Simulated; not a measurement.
Theory: DFT PBE, scalar-relativistic, plane waves, PAW, and for the lanthanide a 4f-in-core norm-conserving potential. Several structures of Pr3Br2 were relaxed, and the powder pattern of one of them was computed from 10° to 70° in 2θ (λ = 1.5406 Å; lines under 1 % are left out).

Cu Kα1 powder pattern (kinematic, no thermal factors).
```
2θ (°)  relative intensity
 15.65                  31
 27.29                 100
 31.61                  99
 35.46                  17
 45.31                  73
 48.23                   9
 53.70                  45
 56.30                  25
 58.82                   4
 66.02                  12
 68.32                   5
```

Problem. Which structure gives it?
A. Space group P4/mmm (No. 123), tetragonal, a = 4.998 Å, c = 6.649 Å. Pr on a site of symmetry 4/mmm is surrounded by 8 Br at 3.87 Å and 8 Pr at 4.16 Å; Pr on a site of symmetry mmm is surrounded by 4 Br at 3.04 Å, 4 Pr at 3.53 Å and 4 Pr at 4.16 Å; around Br lie 4 Pr at 3.04 Å, 1 Br at 3.18 Å, 1 Br at 3.47 Å and 4 Pr at 3.87 Å.
B. Space group P-3m1 (No. 164), trigonal, a = 3.755 Å, c = 12.587 Å. Around Pr on a site of symmetry 3m lie 3 Br at 3.34 Å and 9 Pr at 3.62–3.76 Å; Pr on a site of symmetry -3m has 6 Br at 3.16 Å and 6 Pr at 3.76 Å; Br has 6 Pr at 3.16–3.34 Å and 6 Br at 3.76 Å.
C. Space group Pm-3m (No. 221), cubic, a = 5.656 Å. Pr has 2 Br at 2.83 Å, 4 Br at 4.00 Å and 8 Pr at 4.00 Å; around Br on its first site lie 12 Pr at 4.00 Å; Br on its second site has 6 Pr at 2.83 Å.

Solution. C. Its strongest line, at 2θ = 27.29°, has d = λ/(2 sin θ) = 3.266 Å and is the (1 1 1) reflection of the conventional Pm-3m cell with a = 5.656 Å. The others have their strongest lines at 28.6° (A); 30.9° (B).

The cells needn't be stable.

The lanthanide is trivalent by construction, without f bands, f moments or other valences.
